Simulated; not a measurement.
The calculation used an electronic-structure code, DFT PBE, scalar-relativistic, plane waves, PAW. All cells share a 420 eV cutoff and Γ-centred k meshes spaced at most about 0.3 Å⁻¹ (about 0.25 or finer for metals, 2π included). No spin polarisation.

Each guess is relaxed in cell and atoms at zero pressure, on a coarse mesh first where it starts far from rest and then on a converged one. The steps can't lower the symmetry of the start, but it can rise. Energies are static (0 K, no zero-point motion).

Two unrelaxed guesses for Ga2Te3O:

A.

Space group P6/mmm (No. 191). a = 6.200 Å, b = 6.200 Å, c = 5.178 Å, α = 90.00°, β = 90.00°, γ = 120.00°
```csv
atom,site,symmetry,x,y,z
Ga,2c,-6m2,0.3333,0.6667,0.0000
Te,3f,mmm,0.5000,0.0000,0.0000
O,1a,6/mmm,0.0000,0.0000,0.0000
```

B.

Space group P-3m1 (No. 164). a = 6.198 Å, b = 6.198 Å, c = 5.081 Å, α = 90.00°, β = 90.00°, γ = 120.00°
```
atom  site  symmetry       x       y       z
  Ga    2d       3m. 0.3333  0.6667  0.7235
  Te    3e     .2/m. 0.0000  0.5000  0.0000
   O    1b      -3m. 0.0000  0.0000  0.5000
```

Task: Where do they end, and which end is lower?

Result: B ends lower, by 227 meV/atom. A: P6/mmm at 28.7 Å³/atom → P6/mmm at 40.1 Å³/atom; B: P-3m1 at 28.2 Å³/atom → P6/mmm at 29.9 Å³/atom. The shortest distance is 2.82 Å (Ga–Ga, O–O and Te–Te) in the end of A and 2.96 Å (Te–Te) in the end of B. The end of A holds Te–Te chains (shortest 2.82 Å); the end of B holds Te–Te nets (shortest 2.96 Å). End of A. Conventional cell: a = 9.932 Å, c = 2.816 Å. Ga is surrounded by 2 Ga at 2.82 Å and 3 Te at 2.87 Å; around Te lie 2 Te at 2.82 Å and 2 Ga at 2.87 Å; O has 2 O at 2.82 Å (long against the sum of covalent radii). End of B. Conventional cell: a = 5.924 Å, c = 5.908 Å. Ga is surrounded by 6 Te at 3.41 Å, 3 Ga at 3.42 Å and 3 O at 3.42 Å; Te is surrounded by 4 Te at 2.96 Å and 4 Ga at 3.41 Å; O is surrounded by 6 Ga at 3.42 Å (long against the sum of covalent radii).

Ends held by symmetry can be saddle points. Neither end is the lowest form computed: that has space group P-3m1 (No. 164) and lies 0.59 eV/atom below the better end. Even the lowest of the cells shown lies +0.48 eV/atom against the elements. Spin–orbit coupling, which can matter for Te, is left out. O stands nearly free of neighbours here, and without spin polarisation the energy of such atoms comes out too high. Some candidate types were left out of the draw beforehand, so a known form may be missing.
